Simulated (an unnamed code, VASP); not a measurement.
# SiC: VASP beside the unnamed code

```
C Si
1.0
     3.09121    0.00000    0.00000
    -1.54561    2.67707    0.00000
     0.00000    0.00000   15.50000
C Si
1 1
Direct
  0.33333 0.66667 0.25806
  0.66667 0.33333 0.25806
```

Alike in both runs: task single point; functional PBE; dispersion D3(BJ); k mesh 9 × 9 × 1; occupations gaussian, width 0.05 eV; no spin polarisation.

|  | VASP | unnamed code |
| --- | --- | --- |
| version | VASP 6.6.1 | unnamed code |
| potentials or method | VASP PAW PBE potentials, release 64 (C, Si) | scalar-relativistic, plane waves, PAW |
| plane-wave cutoff (eV) | 520 | 420 |
| valence electrons in the cell | 8 | 8 |

|  | VASP | unnamed code | unnamed code less VASP |
| --- | --- | --- | --- |
| gap on the k mesh at the Fermi level (eV) | 2.57 | 2.58 | +0.010 |
| least direct gap on the mesh (eV) | 2.57 | 2.58 | +0.010 |

The functional is the same, so the differences come from potentials, cutoffs and numerics.

Cost of the runs:

- unnamed code: 1.5 s of wall time on 1 thread of an Intel Xeon 6975P-C (Granite Rapids), started by `dft run input.yaml --threads 1 --pin off --max-ram 3072MiB --backend cpu --events-out ev --progress --plain --runs-dir out`.

Each run was timed once on a shared host, so it is rough. A run may also have computed things that aren't shown. The unnamed code was a development build. These times show the scale of the cost.
